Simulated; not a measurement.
## NiCl₃: rattling a relaxed structure

Level of theory: DFT PBE, scalar-relativistic, plane waves, PAW. Cutoff 420 eV; k points 10×10×10 on the computed 4-atom cell (Γ-centred); Gaussian smearing, width 0.10 eV; no spin polarisation.

The cell below (4 atoms, Pm-3m (No. 221)) is relaxed within its symmetry. It is a trial structure, and others of NiCl₃ can lie lower.

```yaml
crystal:
  lattice:
    - [4.60680, 0.00000, 0.00000]
    - [0.00000, 4.60680, 0.00000]
    - [0.00000, 0.00000, 4.60680]
  atoms:
    - { symbol: Ni, position: [0.00000, 0.00000, 0.00000] }
    - { symbol: Cl, position: [0.50000, 0.00000, 0.00000] }
    - { symbol: Cl, position: [0.00000, 0.50000, 0.00000] }
    - { symbol: Cl, position: [0.00000, 0.00000, 0.50000] }
```

For the test a repeat of it with 8 atoms was strained at random by about 1.5 %, the atoms were moved at random (σ = 0.05 Å), and all was relaxed without symmetry on a coarse k mesh with 0.1 eV smearing.

For metals, differences of a few meV/atom aren't resolved.

(1) Is the structure stable against such a distortion?

Answers

(1) It doesn't return. The energy falls by 39 meV/atom on that mesh, the volume changes by +3.0 %, and the end has space group Pm (No. 6) at a loose tolerance.

Cost: 3 runs of about 11 core-minutes in all, on Intel Xeon 6975P-C (Granite Rapids) (shared hosts).